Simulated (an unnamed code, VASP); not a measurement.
## BaCeO3: VASP beside the unnamed code

```
CELL_PARAMETERS angstrom
4.47929 0.00000 0.00000
0.00000 4.47929 0.00000
0.00000 0.00000 4.47929
ATOMIC_POSITIONS crystal
Ba 0.00000 0.00000 0.00000
Ce 0.50000 0.50000 0.50000
O 0.00000 0.50000 0.50000
O 0.50000 0.50000 0.00000
O 0.50000 0.00000 0.50000
```

The cell comes from a database or a generator and needn't be the stable form of this composition.

Alike in both runs: functional PBE; k mesh 6 × 6 × 6; occupations gaussian, width 0.02 eV; no spin polarisation; Hubbard terms Ce f U = 5.0 eV.

The unnamed code relaxed the structure, and its values are those at the end. VASP's run is a single point on that final structure, the one shown.

```csv
,VASP,unnamed code
version,VASP 6.6.1,unnamed code
potentials or method,"VASP PAW PBE potentials, release 64 (Ba_sv, Ce, O)","scalar-relativistic, plane waves, PAW"
plane-wave cutoff (eV),520,420
valence electrons in the cell,40,40
```

The unnamed code gave:

```
gap on the k mesh at the Fermi level (eV) : 2.81
least direct gap on the mesh (eV)         : 3.00
pressure (GPa)                            : 0.0
```

Task: What did VASP give for the same quantities?

Result: gap on the k mesh at the Fermi level (eV): 2.84; least direct gap on the mesh (eV): 3.08; pressure (GPa): 2.3.

The programs project onto different local orbitals, so the same U acts differently.

Caveats: spin-orbit coupling is left out, which moves the levels of the heavy elements. A k mesh can miss the band edges. Spin polarisation is off, so any magnetic state and its effect on volume and gap are missing.

Run times:

|  | VASP | unnamed code |
| --- | --- | --- |
| wall time | not given | 9.5 s |
| run on | 1 core | 8 threads |
| processor | Intel Xeon Platinum 8488C (Sapphire Rapids) | Intel Xeon Platinum 8488C (Sapphire Rapids) |
| launch command | `mpirun -np 1 vasp_std > vasp.out` | `dft run input.yaml --threads 8 --pin off --max-ram 14336MiB --backend cpu --events-out ev --progress --plain --runs-dir out` |

Each time is that of a single run on a host shared with other jobs, which can slow it. The unnamed code's time covers its whole relaxation, of 7 steps. The unnamed code was a development build. These times show the scale of the cost.
